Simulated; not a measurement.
## Polymorphs of Bi₄O

All numbers below come from DFT PBE, scalar-relativistic, plane waves, PAW. All cells share a 420 eV cutoff and Γ-centred k meshes spaced at most about 0.3 Å⁻¹ (about 0.25 or finer for metals, 2π included). No spin polarisation.

Formation energies are uncorrected and refer to the elements' standard structures at the same level (O₂ as a molecule).

All energies are static (0 K, no zero-point motion). The comparison covers the computed candidates alone. The k mesh leaves some 4 meV/atom of noise in the energy of each metallic cell. These runs have no spin–orbit coupling, which can matter for Bi.

Invented guesses were relaxed alike, and ends that match in structure were merged. ΔE counts from the first row. Coordination counts Bi atoms around O (those within 1.25 times the shortest such distance or 1.15 times the sum of covalent radii, 1.27 where that leaves under three; the shortest distance is added where it exceeds 1.18 times the sum of covalent radii). The ends were matched against large subsets of the Crystallography Open Database and the Materials Project, so a missing match doesn't prove that a structure is unreported.

```
#                                     reached from  type and space group  atoms  Å³/atom    coordination  ΔE (meV/atom)  gap on mesh (eV)  in databases
1                                Co4N type (Pm-3m)       Pm-3m (No. 221)      5     26.2  O 6 from 2.5 Å              0              0.00      no match
2  ordered vacancies on the anion sites of cuprite       P-43m (No. 215)      5     27.7             O 4             11              0.00      no match
3                                      random cell        R-3m (No. 166)      5     26.3  O 6 from 2.5 Å             12              0.00      no match
4                                      random cell      I4/mmm (No. 139)      5     30.8             O 4             30              0.00      no match
5                                SiF4 type (I-43m)       I-43m (No. 217)      5     28.8             O 4             46              0.00      no match
6                               CrGa4 type (Im-3m)       Im-3m (No. 229)      5     27.8  O 8 from 2.8 Å            132              0.00      no match
```

The lowest: Space group Pm-3m (No. 221), cubic, a = 5.079 Å. Bi on a site of symmetry 4/mmm has 2 O at 2.54 Å and 12 Bi at 3.59 Å; Bi on a site of symmetry m-3m is surrounded by 12 Bi at 3.59 Å; around O lie 6 Bi at 2.54 Å. Its energy over the elements is −0.10 eV/atom. It lies below the elements, which doesn't yet make it stable against other compounds or structures. An observed structure of this formula, if there is one, may be missing.

```cif
data_structure
_symmetry_space_group_name_H-M 'Pm-3m'
_symmetry_Int_Tables_number 221
_cell_length_a 5.0791
_cell_length_b 5.0791
_cell_length_c 5.0791
_cell_angle_alpha 90.000
_cell_angle_beta 90.000
_cell_angle_gamma 90.000
_cell_volume 131.03
loop_
_atom_site_label
_atom_site_type_symbol
_atom_site_symmetry_multiplicity
_atom_site_Wyckoff_symbol
_atom_site_fract_x
_atom_site_fract_y
_atom_site_fract_z
_atom_site_occupancy
Bi1 Bi 3 d 0.50000 0.00000 0.00000 1
Bi2 Bi 1 b 0.50000 0.50000 0.50000 1
O1 O 1 a 0.00000 0.00000 0.00000 1
```

The second: Space group P-43m (No. 215), cubic, a = 5.172 Å. Bi has 1 O at 2.36 Å and 12 Bi at 3.46–3.86 Å; O is surrounded by 4 Bi at 2.36 Å. Counting Bi atoms around O, the first has O 6 from 2.5 Å and the second has O 4. Cells relaxed within their symmetry can be saddle points.

```yaml
crystal:
  lattice:
    - [5.17220, 0.00000, 0.00000]
    - [0.00000, 5.17220, 0.00000]
    - [0.00000, 0.00000, 5.17220]
  atoms:
    - { symbol: Bi, position: [0.26373, 0.26373, 0.26373] }
    - { symbol: Bi, position: [0.73627, 0.73627, 0.26373] }
    - { symbol: Bi, position: [0.73627, 0.26373, 0.73627] }
    - { symbol: Bi, position: [0.26373, 0.73627, 0.73627] }
    - { symbol: O, position: [0.00000, 0.00000, 0.00000] }
```

Some candidate types were left out of the draw beforehand, so a known form may be missing.
